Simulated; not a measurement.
Tubes are rolled from the relaxed GaP monolayer (P3m1, bond 2.26 Å, gap on the mesh 1.81 eV), with Ga inside where it is buckled; atoms and period are relaxed, and energies count from the flat sheet.

All numbers below come from DFT PBEsol, scalar-relativistic, plane waves, PAW.

Cutoff 420 eV, Gaussian smearing of 0.05 eV, energies at zero smearing, symmetry of each start kept, no spin polarisation.

Question: Order these by excess energy, lowest first.
A. (4,4)
B. (3,3)

Answer: B (-64.9 meV/atom), A (-62.1 meV/atom).

| start | atoms | k mesh | excess energy (meV/atom) | period (Å) | mean diameter (Å) | gap on the mesh (eV) | highest filled level or Fermi level under vacuum (eV) |
| --- | --- | --- | --- | --- | --- | --- | --- |
| (3,3) | 12 | 1×1×12 | -64.9 | 3.769 | 6.51 | 1.73 | 5.42 |
| (4,4) | 16 | 1×1×12 | -62.1 | 3.786 | 8.61 | 2.11 | 5.59 |

Cost: 2 runs of about 7.5 core-minutes in all, on Intel Xeon 6975P-C (Granite Rapids) (shared hosts).